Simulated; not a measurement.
# HfSi (CsCl type): equation of state

An exercise on one series of results from a longer session: the logs are not shown, and one member is left open.

Method: DFT r²SCAN, scalar-relativistic, plane waves, PAW.

2 further runs of the same task are left out: 2 that didn't finish. Runs told in other sessions of the task aren't counted.

### The structure to begin with

The structure is cubic, space group Pm-3m (No. 221). The conventional cell has a = 3.271 Å, b = 3.271 Å, c = 3.271 Å, α = 90.00°, β = 90.00°, γ = 90.00°. Hf (site symmetry m-3m) has 8 Si at 2.83 Å in its first shell of neighbours. Around Si (site symmetry m-3m) lie 8 Hf at 2.83 Å.

As a file:

```xyz
2
Lattice="3.2714 0.0000 0.0000 0.0000 3.2714 0.0000 0.0000 0.0000 3.2714" Properties=species:S:1:pos:R:3 pbc="T T T"
Hf    0.0000    0.0000    0.0000
Si    1.6357    1.6357    1.6357
```

This cell comes from an earlier session at r²SCAN: 17.506 Å³/atom at 0.00 GPa, on a 10×10×10 mesh.

Volume factors to run: 0.980, 1.020, 0.960, 1.040, 1.070.

Set-up of the first run:

input.yaml reads:

```yaml
crystal:
  lattice:
    - [3.2494829536, 0.0, 0.0]
    - [0.0, 3.2494829536, 0.0]
    - [0.0, 0.0, 3.2494829536]
  atoms:
    - { symbol: Hf, position: [0.0, 0.0, 0.0] }
    - { symbol: Si, position: [0.5, 0.5, 0.5] }
basis:
  ecutwfc: 500
  ecutrho_ratio: 4
kpoints:
  mp_grid: { grid: [10, 10, 10] }
hamiltonian:
  xc: r2scan
scf:
  occupations: { method: gaussian, width: 0.05 }
output:
  forces: true
  stress: true
  eigenvalues: true
```

The run is started by

```bash
> dft run input.yaml --threads 2 --pin off --max-ram 2662MiB --backend cpu --events-out ev --progress --plain --runs-dir out
```

Steps of the session up to this table: At 0.980 of the relaxed volume; At 1.020 of the relaxed volume; Scaling the volume by 0.960; At 1.040 of the relaxed volume; Scaling the volume by 1.070.

One of the session's tables, all rows but one given; the rest of the session is left out.

It belongs to the step «The fit». 

| volume (Å³/atom) | energy (meV/atom) | pressure (GPa) |
| --- | --- | --- |
| 16.806 | 12.24 | 5.85 |
| 17.156 | 2.93 | 2.77 |
| 17.506 | 0.00 | 0.00 |
| 17.856 | ? | ? |
| 18.206 | 10.71 | -4.74 |
| 18.731 | 31.30 | -7.77 |

Q: Estimate the row for volume (Å³/atom) = 17.856 from the others.

Worked estimate for «energy (meV/atom)». A straight line through the neighbours (17.506, 0.00) and (18.206, 10.71) gives 0.00 + (10.71 − 0.00) × (17.856 − 17.506) / (18.206 − 17.506) = 5.36; a parabola fitted to 4 rows on both sides gives 2.86.

As computed: energy (meV/atom): 2.79; pressure (GPa): -2.49. In «energy (meV/atom)» the line misses by +2.57 and the parabola by +0.07.

Time and hardware: 6 of the runs behind this (r2SCAN single point; inputs of 2 atoms) took 2.2 to 12 s of wall time each (median 2.9 s), on 2 threads of Arm Neoverse V2. The hosts were shared, and the program was a development build.
